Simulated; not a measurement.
The elements of this relaxed trial crystal are hidden behind letters.

```
lattice vectors (Å)
   2.8156    0.0000    0.0000
   0.0000    2.8156    0.0000
   0.0000    0.0000    2.8743
fractional positions
X 0.5000 0.5000 0.0000
Z 0.0000 0.0000 0.5000
```

Level of theory: DFT PBE, scalar-relativistic, plane waves, PAW. Plane waves to 420 eV, a 20×20×20 mesh through Γ for the 2-atom cell and 0.10 eV Gaussian smearing; no spin polarisation.

* Space group: P4/mmm (No. 123)
* Conventional cell: a = 2.816 Å, c = 2.874 Å
* Volume per atom: 11.39 Å³
* Density: 8.91 g/cm³
* Formation energy: +0.09 eV/atom
* Gap on the 20×20×20 mesh of the 2-atom cell: 0 eV (a metal)

Energies are uncorrected and count from the elements' standard states at the same level.

Question: X is a d-block element of period 4 and Z is a d-block element of period 4. Which elements are they?

Answer: X = Cu, Z = Ni, so the formula is CuNi, here in the tetragonally distorted caesium chloride type. Density times volume gives a mean mass of 8.91 × 11.39/1.6605 = 61.1 u per atom, and this set has 61.1 u. Around Cu lie 8 Ni at 2.46 Å and 6 Cu at 2.82–2.87 Å; around Ni lie 8 Cu at 2.46 Å and 6 Ni at 2.82–2.87 Å. Swapping Cu and Ni gives the same structure, so either order is right.

Trial moments died out on the coarse mesh, so the last step has no spin; another magnetic start might hold. Symmetry constrained the relaxation, so the result can be a saddle point. Another cell of CuNi relaxed alike but with spin, in P4/mmm, lies 38 meV/atom lower, so this cell isn't the stable form at this level.

Wall-clock times with 2 atoms in the input, where recorded: PBE single point, 9 s; PBE cell relaxation (2 runs), 83 s to 8.7 min each. They ran on one thread of Intel Xeon at 2.7 GHz. Launch command: `dft run input.yaml --threads 1 --pin off --max-ram 2560MiB --backend cpu --events-out ev --progress --plain --runs-dir out`. Each time covers all that its run computed. The hosts were shared with other jobs. The program was a development build.
